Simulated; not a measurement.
# zigzag BAs nanoribbon (N = 2, H edges): bands by functional and under strain

Aim: is the zigzag BAs nanoribbon (N = 2, H edges) a metal or a semiconductor?

Method: DFT PBE, plane waves, PAW; relaxation of a wire's period, in the first sound run; inputs show where later runs differ.

## Step 1: Set-up

The cell holds 6 atoms: 2 H, 2 B and 2 As. Cell: a = 13.570 Å, b = 7.000 Å, c = 3.395 Å, α = 90.0°, β = 90.0°, γ = 90.0°. Vacuum lies along a and b. The structure's axis is c.

## Step 2: The relaxed wire

Band widths follow the bond lengths, so the wire is relaxed first. The atoms and the third cell vector are free; the box across stays fixed as vacuum. Moments are seeded so that a magnetic state can form if it lies lower. A Fermi-Dirac smearing is set since the result may be a metal. The pressure printed is a third of the stress's trace over the whole box, vacuum included; only the stress along the axis is relaxed.

Contents of input.yaml:

```yaml
crystal:
  lattice:
    - [13.57, 0.0, 0.0]
    - [0.0, 7.0, 0.0]
    - [0.0, 0.0, 3.3948195828]
  atoms:
    - { symbol: H, position: [0.257921887, 0.5, 0.0] }
    - { symbol: B, position: [0.342667649, 0.5, 0.0], spin: 0.5 }
    - { symbol: As, position: [0.631540162, 0.5, 0.0], spin: -0.5 }
    - { symbol: H, position: [0.742078113, 0.5, 0.0] }
    - { symbol: As, position: [0.414885777, 0.5, 0.5] }
    - { symbol: B, position: [0.559322034, 0.5, 0.5] }
magnetization:
  spin_polarized: true
kpoints:
  mp_grid: { grid: [1, 1, 24] }
scf:
  occupations: { method: fermi_dirac, width: 0.05 }
hamiltonian:
  xc: pbe
relax:
  cell: { fix: [a, b, alpha, beta, gamma] }
  max_steps: 60
```

On the command line:

```bash
dft run input.yaml --threads 8 --pin off --max-ram 16384MiB --backend cpu --events-out ev --progress --plain --runs-dir out
```

Numbers of over 12 decimals in the logs are rounded to 6 here.

The program printed:

```text
Engine: dft, x86_64-unknown-linux-gnu
Pseudopotentials: kind: paw
Pseudopotential: H, paw, valence charge 1, recommended cutoff 420 eV (normal), H.paw
Pseudopotential: B, paw, valence charge 3, recommended cutoff 420 eV (normal), B.paw
Pseudopotential: As, paw, valence charge 15, recommended cutoff 420 eV (normal), As.paw
Functional definition: PBE
  parameter kappa = 0.804
  parameter beta = 0.066725
  exchange = pbe_x(kappa = kappa, mu = beta*pi^2/3)
  correlation = pbe_c(beta = beta)
Crystal: 6 atoms, lattice volume = 322.474 Å³
Basis set: ecut = 420 eV, 6301 PW (Γ), exchange–correlation on 192×96×48 points (8 copies of the dense FFT grid, shifted against one another)
Bands: 26, of which v1, the nominal top of the filled ones, is band 19 counted from 1 (18 counted from 0)
Symmetry: 4 space group operations
Space group: Pmm2 (ITA 25), of the structure as read, at distance tolerance 6.9e-5 Å
Magnetic group: BNS 25.57 (UNI 155), of the structure as read, at distance tolerance 6.9e-5 Å
k-points: 13 of 24
Non-local potential: H, projectors of the file, l = 0: 2, l = 1: 1
Non-local potential: B, projectors of the file, l = 0: 2, l = 1: 2, l = 2: 1
Non-local potential: As, projectors of the file, l = 0: 2, l = 1: 2, l = 2: 3, l = 3: 1
PAW form: soft (Blöchl's): semilocal exchange-correlation on the pseudo side does not see the compensation charge
PAW one-centre angular grid: H, 110 points (default); XC on 64 Gauss nodes
PAW one-centre angular grid: B, 110 points (default); XC on 64 Gauss nodes
PAW one-centre angular grid: As, 590 points (default); XC on 64 Gauss nodes
Initial density: superposition of atomic densities (neutral atoms: chi_scale 0, normalization atom)
Starting moments: Σ|m| = 1 μB on 2 of 6 sites
Starting magnetic order: compensated ferrimagnet; no operation exchanges its spin sublattices
Initial wavefunctions: pseudopotential atomic-orbital guess
Functional: x = pbe(κ = 0.804, μ = 0.219515), c = pbe(β = 0.066725)
SCF iter   1: F=—  HF=-10055.882841 eV  |F-HF|=—  |Δ(HF+E_count)|=         —  Δρ=2.36e-2 (↑2.17e-2 ↓2.36e-2)  dr2=8.21e0  dr2_m=3.21e-1  M=0.039 μB ∫|m|=0.443 μB  β_m=0.30  ethr=3.10e-3  ⟨swp⟩=7.6  Hψ=3462  notcnv=0  defer=5
preconditioner: auto → Resta (q_TF=auto, 1.910 Å⁻¹)  ε∞=1.7  [insulator: Δε(μ)=0.138 eV  Ē_g=10.657 eV  σ=0.050 eV  W_gap=0.60  n_scr=34 (ndim 8)  ℏωp=8.8 eV  f_vac=0.616  D(μ)=0.72/eV (n_scr^D=2)  ε∞_Penn≈1.7  vacuum switching on, ρ_ref=8.2e-3 e/Å³]
spin=Collinear: Resta preconditioning applied to the charge; magnetization (m = ρ↑ − ρ↓) channel mixes plain (no charge-response kernel on spin).
SCF iter   2: F=—  HF=-10054.425209 eV  |F-HF|=—  |Δ(HF+E_count)|=    1.46e0  Δρ=1.41e-2 (↑1.41e-2 ↓1.40e-2)  dr2=2.08e0  dr2_m=1.75e-1  M=0.000 μB ∫|m|=0.176 μB  β_m=0.30  ethr=3.10e-3  ⟨swp⟩=3.1  Hψ=1303  notcnv=0  defer=58
SCF iter   3: F=—  HF=-10054.037176 eV  |F-HF|=—  |Δ(HF+E_count)|=   3.88e-1  Δρ=9.86e-3 (↑9.35e-3 ↓9.86e-3)  dr2=7.24e-1  dr2_m=8.73e-2  M=0.000 μB ∫|m|=0.157 μB  β_m=0.30  ethr=3.10e-3  ⟨swp⟩=2.9  Hψ=937  notcnv=0  defer=59
SCF iter   4: F=—  HF=-10053.833484 eV  |F-HF|=—  |Δ(HF+E_count)|=   2.04e-1  Δρ=4.55e-3 (↑4.32e-3 ↓4.55e-3)  dr2=6.54e-2  dr2_m=4.38e-2  M=0.000 μB ∫|m|=0.132 μB  β_m=0.30  ethr=1.90e-3  ⟨swp⟩=3.4  Hψ=1144  notcnv=0  defer=59
SCF iter   5: F=—  HF=-10053.829309 eV  |F-HF|=—  |Δ(HF+E_count)|=   4.18e-3  Δρ=2.94e-3 (↑2.94e-3 ↓2.76e-3)  dr2=6.91e-3  dr2_m=2.22e-2  M=0.000 μB ∫|m|=0.109 μB  β_m=0.30  ethr=1.72e-4  ⟨swp⟩=2.7  Hψ=1053  notcnv=0  defer=59
SCF iter   6: F=—  HF=-10053.833830 eV  |F-HF|=—  |Δ(HF+E_count)|=   4.52e-3  Δρ=2.02e-3 (↑2.02e-3 ↓1.95e-3)  dr2=1.09e-3  dr2_m=1.13e-2  M=0.000 μB ∫|m|=0.091 μB  β_m=0.30  ethr=1.82e-5  ⟨swp⟩=2.3  Hψ=883  notcnv=0  defer=59
SCF iter   7: F=—  HF=-10053.836663 eV  |F-HF|=—  |Δ(HF+E_count)|=   2.83e-3  Δρ=1.45e-3 (↑1.37e-3 ↓1.45e-3)  dr2=4.41e-4  dr2_m=5.84e-3  M=0.000 μB ∫|m|=0.077 μB  β_m=0.30  ethr=2.87e-6  ⟨swp⟩=2.0  Hψ=996  notcnv=0  defer=59
Mixer restart at iter 7: flushing history
spin-set hold released at iteration 7 (site moments contracting): the magnetisation degrees of freedom join the quasi-Newton model from the next iteration; the mixer history was flushed
SCF iter   8: F=—  HF=-10053.837974 eV  |F-HF|=—  |Δ(HF+E_count)|=   1.31e-3  Δρ=1.02e-3 (↑1.02e-3 ↓1.02e-3)  dr2=1.11e-5  dr2_m=3.07e-3  M=0.000 μB ∫|m|=0.064 μB  β_m=0.65  ethr=1.16e-6  ⟨swp⟩=2.0  Hψ=885  notcnv=0  defer=59
SCF iter   9: F=—  HF=-10053.840720 eV  |F-HF|=—  |Δ(HF+E_count)|=   2.75e-3  Δρ=3.29e-4 (↑1.21e-4 ↓3.29e-4)  dr2=2.72e-3  dr2_m=7.89e-5  M=0.000 μB ∫|m|=0.026 μB  β_m=0.50  ethr=2.93e-8  ⟨swp⟩=3.8  Hψ=1534  notcnv=0  defer=59
SCF iter  10: F=—  HF=-10053.840227 eV  |F-HF|=—  |Δ(HF+E_count)|=   4.93e-4  Δρ=1.32e-4 (↑1.32e-4 ↓1.22e-4)  dr2=1.31e-6  dr2_m=4.77e-5  M=0.000 μB ∫|m|=0.021 μB  β_m=0.75  ethr=2.93e-8  ⟨swp⟩=3.6  Hψ=1334  notcnv=0  defer=59
SCF iter  11: F=—  HF=-10053.840387 eV  |F-HF|=—  |Δ(HF+E_count)|=   1.60e-4  Δρ=5.52e-5 (↑4.82e-5 ↓5.52e-5)  dr2=1.94e-6  dr2_m=7.79e-6  M=0.000 μB ∫|m|=0.009 μB  β_m=0.88  ethr=3.45e-9  ⟨swp⟩=3.4  Hψ=1366  notcnv=0  defer=59
SCF iter  12: F=—  HF=-10053.840416 eV  |F-HF|=—  |Δ(HF+E_count)|=   2.89e-5  Δρ=1.81e-5 (↑1.81e-5 ↓1.47e-5)  dr2=7.73e-6  dr2_m=2.72e-7  M=0.000 μB ∫|m|=0.002 μB  β_m=0.66  ethr=3.45e-9  ⟨swp⟩=3.0  Hψ=1281  notcnv=0  defer=59
SCF iter  13: F=—  HF=-10053.840414 eV  |F-HF|=—  |Δ(HF+E_count)|=   1.71e-6  Δρ=6.42e-6 (↑6.42e-6 ↓4.58e-6)  dr2=1.43e-7  dr2_m=8.19e-8  M=0.000 μB ∫|m|=0.001 μB  β_m=0.68  ethr=3.45e-9  ⟨swp⟩=3.1  Hψ=1086  notcnv=0  defer=59
SCF iter  14: F=—  HF=-10053.840414 eV  |F-HF|=—  |Δ(HF+E_count)|=   1.63e-7  Δρ=3.77e-6 (↑2.57e-6 ↓3.77e-6)  dr2=2.39e-8  dr2_m=2.85e-8  M=0.000 μB ∫|m|=0.000 μB  β_m=0.75  ethr=2.63e-10  ⟨swp⟩=4.6  Hψ=2017  notcnv=0
SCF iter  15: F=—  HF=-10053.840414 eV  |F-HF|=—  |Δ(HF+E_count)|=   7.95e-8  Δρ=1.42e-6 (↑1.42e-6 ↓1.03e-6)  dr2=3.40e-9  dr2_m=4.05e-9  M=-0.000 μB ∫|m|=0.000 μB  β_m=0.73  ethr=6.28e-11  ⟨swp⟩=4.2  Hψ=1931  notcnv=0
SCF iter  16: F=—  HF=-10053.840414 eV  |F-HF|=—  |Δ(HF+E_count)|=   1.11e-8  Δρ=3.92e-7 (↑3.78e-7 ↓3.92e-7)  dr2=1.38e-11  dr2_m=4.35e-10  M=-0.000 μB ∫|m|=0.000 μB  β_m=0.86  ethr=8.96e-12  ⟨swp⟩=3.6  Hψ=1684  notcnv=0
SCF iter  17: F=-10053.840415 eV  HF=-10053.840415 eV  |F-HF|=2.18e-11  |Δ(HF+E_count)|=   1.33e-9  Δρ=8.55e-8 (↑8.43e-8 ↓8.55e-8)  dr2=5.46e-12  dr2_m=2.05e-11  M=-0.000 μB ∫|m|=0.000 μB  ethr=1.00e-12  ⟨swp⟩=3.0  Hψ=1502  notcnv=0
[...]
the starting moments were not kept: the SCF closed with an absolute magnetisation of 1.9e-5 μB, where they sum to 1 μB in size (2 sites). That is at most 0.1 of that sum. Measured as dr2_m measures the in/out step, that magnetisation stands 3.1e-11 eV from none, at or under the dr2_threshold of 6.0e-7 eV: it is no larger than a step whose dr2_m would equal this threshold.
SCF 3 converged in 8 iterations: F = -10053.903088 eV  dr2 = 6.63e-10
relax step   3: F+E_penalty+E_count = -10053.90308762 eV  Δ(F+E_penalty+E_count) = -8.333e-3 eV  max|allowed force component| = 4.946e-2 eV/Å  Δτ_max = 0.0231 Å  P = +0.066 GPa  Ω = 322.782 Å³  energy of the carried Pulay correction = -5.787e-5 eV  fix = [a, b, alpha, beta, gamma]  reactions: a -0.009, b +0.286 GPa  (8 SCF iters, dr2 threshold 6.00e-7 eV, accepted)
[...]
relax step   4: F+E_penalty+E_count = -10053.90322994 eV  Δ(F+E_penalty+E_count) = -1.423e-4 eV  max|allowed force component| = 2.399e-3 eV/Å  Δτ_max = 0.0011 Å  P = +0.095 GPa  Ω = 322.528 Å³  energy of the carried Pulay correction = -1.013e-5 eV  fix = [a, b, alpha, beta, gamma]  reactions: a -0.003, b +0.286 GPa  (6 SCF iters, dr2 threshold 1.53e-7 eV, accepted)
Initial wavefunctions: pseudopotential atomic-orbital guess (no wavefunctions were taken with the density)
iter 1 solved again at ethr=1.51e-7 eV; its pass at ethr=3.10e-3 eV (dr2=5.74e-5 eV) is discarded
SCF iter   1: F=—  HF=-10053.903192 eV  |F-HF|=—  |Δ(HF+E_count)|=         —  Δρ=3.17e-6 (↑3.17e-6 ↓3.17e-6)  dr2=4.97e-9  dr2_m=4.42e-11  M=0.000 μB ∫|m|=0.000 μB  β_m=0.30  ethr=1.51e-7  ⟨swp⟩=3.2  Hψ=5242  notcnv=0
eigensolver tolerance schedule: the retry pair's looser diagonalisation over-reported the residual by 11542.23 of it (diagonalisation noise at 1.29 of the residual, at the tolerance the schedule requests for it); recorded, not acted on — ethr = c·dr2/N_el stays at c = 1.0e-1
preconditioner: auto → Resta (q_TF=auto, 1.910 Å⁻¹)  ε∞=1.8  [insulator: Δε(μ)=1.231 eV  Ē_g=9.944 eV  σ=0.050 eV  W_gap=1.00  n_scr=34 (ndim 8)  ℏωp=8.8 eV  f_vac=0.662  D(μ)=0.00/eV (n_scr^D=0)  ε∞_Penn≈1.8  vacuum switching on, ρ_ref=7.2e-3 e/Å³]
spin=Collinear: Resta preconditioning applied to the charge; magnetization (m = ρ↑ − ρ↓) channel mixes plain (no charge-response kernel on spin).
SCF iter   2: F=—  HF=-10053.903213 eV  |F-HF|=—  |Δ(HF+E_count)|=   2.15e-5  Δρ=2.21e-6 (↑2.21e-6 ↓2.21e-6)  dr2=1.92e-9  dr2_m=2.58e-11  M=0.000 μB ∫|m|=0.000 μB  β_m=0.42  ethr=1.31e-11  ⟨swp⟩=3.4  Hψ=1628  notcnv=0
SCF iter   3: F=—  HF=-10053.903230 eV  |F-HF|=—  |Δ(HF+E_count)|=   1.69e-5  Δρ=1.20e-6 (↑1.20e-6 ↓1.20e-6)  dr2=5.84e-10  dr2_m=1.07e-11  M=0.000 μB ∫|m|=0.000 μB  β_m=0.59  ethr=5.05e-12  ⟨swp⟩=2.7  Hψ=935  notcnv=0
SCF iter   4: F=—  HF=-10053.903238 eV  |F-HF|=—  |Δ(HF+E_count)|=   7.82e-6  Δρ=1.48e-7 (↑1.48e-7 ↓1.43e-7)  dr2=1.20e-10  dr2_m=1.14e-12  M=0.000 μB ∫|m|=0.000 μB  β_m=0.56  ethr=1.54e-12  ⟨swp⟩=3.2  Hψ=1046  notcnv=0
iter 5 met the thresholds in force, and the SCF goes on: an eigenvalue changes by 0.053 meV, over its tolerance of 0.051 meV (output.eigenvalues, Limitations)
SCF iter   5: F=-10053.903238 eV  HF=-10053.903238 eV  |F-HF|=4.73e-11  |Δ(HF+E_count)|=   3.19e-7  Δρ=3.14e-8 (↑2.87e-8 ↓3.14e-8)  dr2=2.10e-11  dr2_m=4.05e-13  M=0.000 μB ∫|m|=0.000 μB  β_m=0.57  ethr=1.00e-12  ⟨swp⟩=5.2  Hψ=2054  notcnv=0
SCF iter   6: F=-10053.903238 eV  HF=-10053.903238 eV  |F-HF|=1.12e-9  |Δ(HF+E_count)|=   1.08e-9  Δρ=1.64e-8 (↑1.64e-8 ↓1.56e-8)  dr2=1.95e-12  dr2_m=1.44e-13  M=0.000 μB ∫|m|=0.000 μB  ethr=1.00e-12  ⟨swp⟩=2.8  Hψ=1979  notcnv=0
the starting moments were not kept: the SCF closed with an absolute magnetisation of 1.1e-6 μB, where they sum to 1 μB in size (2 sites). That is at most 0.1 of that sum. Measured as dr2_m measures the in/out step, that magnetisation stands 9.4e-14 eV from none, at or under the dr2_threshold of 6.0e-11 eV: it is no larger than a step whose dr2_m would equal this threshold.
SCF 5 converged in 6 iterations: F = -10053.903238 eV  dr2 = 1.95e-12
relax step   5: F+E_penalty+E_count = -10053.90323831 eV  Δ(F+E_penalty+E_count) = -8.369e-6 eV  max|allowed force component| = 2.416e-3 eV/Å  Δτ_max = 0.0000 Å  P = +0.094 GPa  Ω = 322.528 Å³  fix = [a, b, alpha, beta, gamma]  reactions: a -0.005, b +0.286 GPa  stress off target by 1.80e-3 GPa on what of the cell is left free  SCF on the basis re-selected at this cell (its energy is not comparable with the rows above)  (6 SCF iters)
basis re-selected at this cell: Δ(F+E_penalty+E_count) = -8.369e-6 eV, ΔP = -0.001 GPa vs the last step (what re-selecting the basis moved, of the pressure what is left beyond the Pulay correction that the steps carried, after the strain that the cell walked since its last selection, with what the two solves' SCF thresholds leave and, on support functions, any second-order correction that the steps lacked; it is no m [...]
SCF converged after 6 iterations
an eigenvalue changed by more than its tolerance at an iteration that met the thresholds in force, so the SCF went on 1 time: the last check found none over its tolerance
Magnetization: 0.0000 μB (19.0000 up, 19.0000 down)
Absolute magnetization: 0.0000 μB (∫|ρ↑−ρ↓|, with the PAW one-centre terms)
Spin contamination: 0.0000 ħ² per cell (⟨S²⟩ above its minimum at these occupations)
Per-site moments (μB) at R_I (Å): [(-1.019793662041423e-8, 0.492644), (4.9592640678526136e-8, 0.492644), (-1.787626810551451e-8, 0.619714), (3.495014498524451e-9, 0.619714), (-9.446874351884342e-8, 0.803412), (1.0959221769892642e-7, 0.794269)]
Free energy (F): -10053.903238 eV
Harris-Foulkes:  -10053.903238 eV  (|F-HF|=1.12e-9)
Internal energy: -10053.903236 eV  (E = F + TS)
E sigma→0 (E₀):  -10053.903237 eV
Entropy (-TS):   -0.000002 eV (-0.000 meV/atom)
Fermi energy:    -1.464729 eV
--- Per-component energies (eV) ---
  E_band       = -886.519224
  E_kinetic    = 324.777646
  E_local      = -11063.115832  (includes V_loc(G=0)·N_el)
  E_nonlocal   = -1311.640997
  E_hartree    = 5481.508731
  E_xc         = -236.522943
  E_vxc        = -252.410862  (∫ρ·V_xc dr)
  E_paw        = -3831.515351  (= ΣΔE_a)
  E_vpaw       = 452.855743  (= ΣTr[D̂ρ^β])
  E_aug_tail   = -0.002454  (compensation charges beyond the density's cutoff)
  E_ewald      = 582.607963
  E_smearing   = -0.000002  (= −TS)
  E_closure    = -0.000000  (closes the sum)
  Σ components = -10053.903238   (vs F -10053.903238, Δ=0.00e0)
--- Forces (eV/Å), atoms counted from 1 ---
  atom   1  H      0.00085001     0.00000000     0.00000000
  atom   2  B     -0.00002823     0.00000000    -0.00000000
  atom   3  As     0.00111408     0.00000000     0.00000000
  atom   4  H      0.00055911     0.00000000     0.00000000
  atom   5  As    -0.00241580     0.00000000    -0.00000000
  atom   6  B     -0.00007940     0.00000000    -0.00000000
  max |Σ_I F_I| component: 2.34e-7 eV/Å
--- Stress (GPa, compression-positive) ---
       -0.004828       0.000000      -0.000000
        0.000000       0.285538      -0.000000
       -0.000000      -0.000000       0.001804
  P = ⅓ Tr σ = 0.0942 GPa (0.942 kbar)
--- Relaxed structure (4 steps of the walk, 4 accepted, 1 SCFs on fresh bases) ---
  F+E_penalty+E_count = -10053.90323831 eV   max|allowed force component| = 2.416e-3 eV/Å   (the final SCF, on the basis selected at the relaxed cell)
  cell:  # Å, volume = 322.5277 Å³
    - [13.57, 0, 0]
    - [0, 7.0, 0]
    - [0, 0, 3.395386]
  atoms:
    - { symbol: H, position: [0.257620, 0.5, 0] }
    - { symbol: B, position: [0.345629, 0.5, -6.572128790281967e-19] }
    - { symbol: As, position: [0.628477, 0.5, 6.79680850112526e-19] }
    - { symbol: H, position: [0.739187, 0.5, 6.414679550484429e-19] }
    - { symbol: As, position: [0.415975, 0.5, 0.5] }
    - { symbol: B, position: [0.561527, 0.5, 0.5] }
```

The job ended after 12 s (8 threads of Intel Xeon 6975P-C (Granite Rapids), shared host; peak memory 0.86 GiB; 70 s of CPU time).

Relaxation path:

| step | energy less that of the first step (eV) | largest force component (eV/Å) | pressure (GPa) | volume (Å³) |
| --- | --- | --- | --- | --- |
| 1 | 0.0000 | 1.4598 | -0.08 | 322.47 |
| 2 | -0.0543 | 0.3609 | 0.03 | 324.78 |
| 3 | -0.0627 | 0.0495 | 0.07 | 322.78 |
| 4 | -0.0628 | 0.0024 | 0.09 | 322.53 |
| 5* | -0.0628 | 0.0024 | 0.09 | 322.53 |

Relaxation steps marked * repeat the geometry before them on a plane-wave basis chosen anew for their cell, so energy and pressure can jump there.

The run keeps the 4 symmetry operations that it works with, so distortions that break them were not tested.

| cell as run | before | after | change |
| --- | --- | --- | --- |
| c (Å) | 3.395 | 3.395 | +0.0 % |

The atoms that moved most (Å, along periodic axes as changes of fractional coordinates times the final cell, across vacuum about the mean position):

| atom | dx | dy | dz | length |
| --- | --- | --- | --- | --- |
| As3 | -0.042 | 0.000 | 0.000 | 0.042 |
| B2 | 0.040 | 0.000 | 0.000 | 0.040 |
| H4 | -0.039 | 0.000 | 0.000 | 0.039 |
| B6 | 0.030 | 0.000 | 0.000 | 0.030 |
| As5 | 0.015 | 0.000 | 0.000 | 0.015 |

The relaxed structure:

```xyz
6
Lattice="13.5700 0.0000 0.0000 0.0000 7.0000 0.0000 0.0000 0.0000 3.3954" Properties=species:S:1:pos:R:3
H     3.4959    3.5000    0.0000
B     4.6902    3.5000    0.0000
As    8.5284    3.5000    0.0000
H    10.0308    3.5000    0.0000
As    5.6448    3.5000    1.6977
B     7.6199    3.5000    1.6977
```

This step gave:

| Item | Value |
| --- | --- |
| cell length along the wire | 3.395 Å |

The cell's length comes to 3.395 Å with no moment.

[end of part 1 of 4]

[Logs are printed without paths, hosts, clocks, repeated set-up lines and the standing remarks that a program may print on its own settings, such as how far it seeks lower states.]

[Hosts, paths, dates, database ids (printed as entryN), source tags and the programs' standing remarks are cut or masked in the printed files.]
